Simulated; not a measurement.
What DFT gives for CuPAuCl

```
Cl Cu P Au
1.0
     4.06883    0.00000    0.00000
    -0.14756    4.11486    0.00000
     0.00000    0.00000   24.69235
Cl Cu P Au
2 2 2 2
Direct
  0.24077 0.25838 0.40735
  0.76996 0.77179 0.65576
  0.73138 0.29723 0.53855
  0.24835 0.77488 0.52997
  0.25267 0.25081 0.61209
  0.76197 0.78361 0.46708
  0.72142 0.28579 0.34424
  0.19756 0.79352 0.35104
```

Level: r2SCAN, with U_eff = 5.7 eV on Cu d (atomic projectors), dipole correction along c with an applied field of -0.016 V/Å, no spin polarisation; 500 eV; 5×5×1 Γ-centred mesh; fermi-dirac occupations (width 0.1 eV); the program, fixed geometry.

Metal or insulator?

It is a metal, with about 6.4 states/eV a cell as the mean within 0.25 eV of the Fermi level, mostly P p (58 %) and Cl p (17 %).

Where is the largest force?

The largest is on P6: 2.70 eV/Å, components (-0.09, -0.19, 2.69). It makes 54° with the line to a nearest neighbour, Cu4 at 2.52 Å.

Describe some of the short contacts.

Cl–Au at 2.37 Å: least valence density 0.61 e/Å³ and ELF 0.26 there. Au–Au at 2.80 Å: least valence density 0.33 e/Å³ and ELF 0.23 there. Cu–Cu at 2.84 Å: least valence density 0.16 e/Å³ and ELF 0.19 there. Cu–P at 2.52 Å is left out, since its least density falls inside a PAW sphere. These are pseudo-fields; inside the PAW spheres they differ from the all-electron ones.

Origin: a slab in vacuum, so it need not be a known compound. Caveats: the exchange-correlation potential is rough where the density is thin; many states at the Fermi level without spin polarisation, so a magnetic state may lie lower; the k mesh is coarse if the cell is a metal; atoms or cell far from equilibrium; stress is the mean over slab and vacuum.

Time and hardware: the run behind this (8 atoms in its input) took 2 min of wall time on one thread (processor not recorded). The program was a development build.
